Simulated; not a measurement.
# Rb₂PtCl₆, settings compared

The input file (plane waves):

```yaml
crystal:
  lattice:
    - [0.00947163, 4.9076041, 4.89925448]
    - [4.88925132, -0.00582186, 4.91454797]
    - [4.87748972, 4.91113498, 0.00593975]
  atoms:
    - { symbol: Rb, position: [0.249363, 0.240825, 0.241908] }
    - { symbol: Rb, position: [0.744581, 0.740305, 0.751399] }
    - { symbol: Pt, position: [0.995891, 0.996318, 0.000186] }
    - { symbol: Cl, position: [0.747644, 0.233004, 0.254081] }
    - { symbol: Cl, position: [0.249584, 0.768632, 0.240148] }
    - { symbol: Cl, position: [0.251946, 0.732449, 0.758171] }
    - { symbol: Cl, position: [0.766853, 0.235404, 0.749965] }
    - { symbol: Cl, position: [0.231276, 0.237149, 0.768336] }
    - { symbol: Cl, position: [0.769945, 0.75989, 0.219107] }
kpoints:
  mp_grid: { grid: [3, 3, 3], shift: [0.0, 0.5, 0.5] }
magnetization:
  spin_polarized: false
scf:
  occupations: { method: fermi_dirac }
hamiltonian:
  pseudopotentials: { kind: paw }
  xc: r2scan
basis:
  ecutwfc: 500
output:
  forces: true
  stress: true
  eigenvalues: true
```

Launch command:

```bash
dft run input.yaml --threads 1 --pin off --max-ram 2560MiB --backend cpu --events-out ev --progress --plain --runs-dir out
```

Origin of the cell: a known structure type with other elements, at an estimated volume, so it need not be a known compound.

The smearing width isn't typed, so it takes its default of 0.1 eV.

Output of this run (shortened):

```
Pseudopotentials: kind: paw
Pseudopotential: Rb, paw, valence charge 9, recommended cutoff 500 eV (meta_gga), Rb.paw
Pseudopotential: Pt, paw, valence charge 18, recommended cutoff 500 eV (meta_gga), Pt.paw
Pseudopotential: Cl, paw, valence charge 7, recommended cutoff 500 eV (meta_gga), Cl.paw
Functional definition: r2SCAN
  exchange = r2scan_x(k0 = k0, k1 = k1, a1 = a1)
  correlation = r2scan_c
Crystal: 9 atoms, lattice volume = 235.046 Å³
Basis set: ecut = 500 eV, 5971 PW (Γ), exchange–correlation on 216×216×216 points (64 copies of the dense FFT grid, shifted against one another)
Bands: 48, of which v1, the nominal top of the filled ones, is band 39 counted from 1 (38 counted from 0)
Symmetry: 1 space group operations
[… 11 lines left out …]
Initial density: superposition of atomic densities (neutral atoms: chi_scale 0, normalization atom), corrected by the library's trained network
Functional: x = r2scan, c = r2scan; τ floored in thin density (d = 2e-4 eV/Å³)
SCF iter   1: F=—  HF=-25606.920457 eV  Δρ=5.27e-3  dr2=3.16e-2  dr2_τ=1.45e-1  defer=24
SCF iter   2: F=—  HF=-25606.997164 eV  Δρ=2.94e-3  dr2=9.15e-3  dr2_τ=1.04e-3  defer=36
SCF iter   3: F=—  HF=-25606.998099 eV  Δρ=1.15e-3  dr2=2.35e-3  dr2_τ=5.83e-4  defer=8
SCF iter   4: F=—  HF=-25606.998143 eV  Δρ=2.13e-4  dr2=1.12e-4  dr2_τ=1.52e-5  defer=8
SCF iter   5: F=—  HF=-25606.998165 eV  Δρ=5.19e-5  dr2=5.94e-6  dr2_τ=1.37e-6  defer=8
SCF iter   6: F=—  HF=-25606.998013 eV  Δρ=1.52e-5  dr2=5.85e-7  dr2_τ=1.10e-7  defer=8
SCF iter   7: F=-25606.998014 eV  HF=-25606.998014 eV  Δρ=4.55e-6  dr2=6.80e-8  dr2_τ=8.26e-9
SCF 1 converged in 7 iterations: F = -25606.998014 eV  dr2 = 6.80e-8
SCF converged after 7 iterations
Free energy (F): -25606.998014 eV
Harris-Foulkes:  -25606.998014 eV  (|F-HF|=5.60e-9)
Internal energy: -25606.997712 eV  (E = F + TS)
E sigma→0 (E₀):  -25606.997863 eV
Entropy (-TS):   -0.000302 eV (-0.034 meV/atom)
Fermi energy:    4.022980 eV
--- Per-component energies (eV) ---
  E_band       = -738.612391
  E_kinetic    = 1984.048119
  E_local      = -6111.898761  (includes V_loc(G=0)·N_el)
  E_nonlocal   = 714.987241
  E_hartree    = 2190.719030
  E_xc         = -1123.309459
  E_vxc        = -1445.203715  (∫ρ·V_xc dr)
  E_paw        = -18746.629144  (= ΣΔE_a)
  E_vpaw       = -341.684411  (= ΣTr[D̂ρ^β])
  E_aug_tail   = 0.000368  (compensation charges beyond the density's cutoff)
  E_vtau       = 79.701665  (kinetic-family band-sum trace: ∫τ·v_τ [+ j·A + Jᵃ·Aᵃ] dr)
  E_ewald      = -4513.571316
  E_core_change = -1.343790  (= ΣΔE_core)
  E_smearing   = -0.000302  (= −TS)
  Σ components = -25606.998014   (vs F -25606.998014, Δ=0.00e0)
--- Forces (eV/Å), atoms counted from 1 ---
  atom   1  Rb     0.132535     0.094100     0.073468
[… 3 lines left out …]
  atom   5  Cl    -0.154182    -0.991315    -0.421419
  atom   6  Cl     1.313871    -0.107641     0.236124
  atom   7  Cl     0.028434     0.484221    -0.132738
  atom   8  Cl    -0.110257    -0.096641    -0.077769
  atom   9  Cl     0.138696     0.136157    -0.705116
  max |Σ_I F_I| component: 4.03e-5 eV/Å
--- Stress (GPa, compression-positive) ---
       -2.018698      -0.087685      -0.156526
       -0.087684      -1.014935      -0.204405
       -0.156526      -0.204405       2.271994
  P = ⅓ Tr σ = -0.2539 GPa (-2.539 kbar)
```

The same input was run again with these changes:

1. `scf.initial_density.chi_scale` default → 0.1
2. `kpoints.mp_grid.shift` [0.0, 0.5, 0.5] → [0.5, 0.5, 0.5]
3. `basis.ecutwfc` 500 → "700 eV"
4. `scf.occupations.method` fermi_dirac → gaussian; `scf.occupations.width` default → 0.05

```json
{"run": "base", "end": "converged", "SCF iterations": "7", "P (GPa)": "-0.25", "max force component (eV/Å)": "1.314", "moment (μB)": "–", "ΔE(σ→0) (meV/atom)": "0"}
{"run": "1", "end": "converged", "SCF iterations": "10", "P (GPa)": "-0.25", "max force component (eV/Å)": "1.314", "moment (μB)": "–", "ΔE(σ→0) (meV/atom)": "0.00"}
{"run": "2", "end": "converged", "SCF iterations": "7", "P (GPa)": "-0.25", "max force component (eV/Å)": "1.315", "moment (μB)": "–", "ΔE(σ→0) (meV/atom)": "0.04"}
{"run": "3", "end": "converged", "SCF iterations": "7", "P (GPa)": "-0.25", "max force component (eV/Å)": "1.314", "moment (μB)": "–", "ΔE(σ→0) (meV/atom)": "-1.02"}
{"run": "4", "end": "converged", "SCF iterations": "7", "P (GPa)": "-0.25", "max force component (eV/Å)": "1.314", "moment (μB)": "–", "ΔE(σ→0) (meV/atom)": "-0.01"}
```

Energies are compared only where functional, datasets, charge and starting cell are the same.

Caveats of the base run: no spin-orbit coupling, though heavy elements are present.

Time of the base run: 32 s on 1 thread of Intel(R) Xeon(R) Platinum 8488C (Sapphire Rapids), with other jobs on the host, peak memory 1.1 GiB, from the program's own first density.
